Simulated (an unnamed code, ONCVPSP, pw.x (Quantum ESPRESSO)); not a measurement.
**pw.x on fcc Hf: one setting changed**

Potential: optimised norm-conserving Vanderbilt (ONCV), ONCVPSP 4.0.1, PBE; core [Kr] 4d10 4f14, reference 5s2 5p6 5d2 6s2; waves: 5s+6s: rc 1.90 bohr, ncon 5, nbas 8, qcut 6.4 1/bohr, 2 projectors; 5p: rc 2.05 bohr, ncon 4, nbas 7, qcut 7.7 1/bohr, 2 projectors, debl 2.5 Ha; 5d: rc 1.80 bohr, ncon 3, nbas 6, qcut 6.3 1/bohr, 2 projectors, debl 3 Ha; local part: polynomial inside 1.45 bohr (lpopt 5, dvloc0 0 Ha); core correction: Teter function, fcfact 3.5, rcfact 1.8.

The reference run (k-mesh 13³, cutoffs 50/200 Ry, Fermi–Dirac 0.01 Ry, mixing_beta 0.4, conv_thr 1e-9, no spin) gives -0.99 GPa at 22.681 Å³/atom, where all-electron LAPW gives -0.23 GPa. This run, with its own iteration cap, changes ecutrho/ecutwfc to 1, a wrong or extreme entry chosen on purpose.

```
&control
  calculation='scf', prefix='x', pseudo_dir='./', outdir='./tmp', tstress=.true., disk_io='none'
/
&system
  ibrav=0, nat=1, ntyp=1, ecutwfc=50, ecutrho=50, nbnd=14,
  occupations='smearing', smearing='fd', degauss=0.01
/
&electrons
  conv_thr=1e-09, mixing_beta=0.4, electron_maxstep=70
/
ATOMIC_SPECIES
Hf 1.0 Hf.UPF
CELL_PARAMETERS angstrom
  0.00000000 2.24669474 2.24669474
  2.24669474 0.00000000 2.24669474
  2.24669474 2.24669474 0.00000000
ATOMIC_POSITIONS crystal
Hf 0.0000 0.0000 0.0000
K_POINTS automatic
13 13 13 0 0 0
```

```bash
pw.x < Hf.scf.in > Hf.scf.out
```

Q: How does the run end?

A: It stops with "set_cutoff: ecutrho <= ecutwfc?!?".

```
Error in routine set_cutoff (1):
     ecutrho <= ecutwfc?!?
```

The run took about 0.5 s on one core of a shared server CPU.

The version of Quantum ESPRESSO was 7.5.
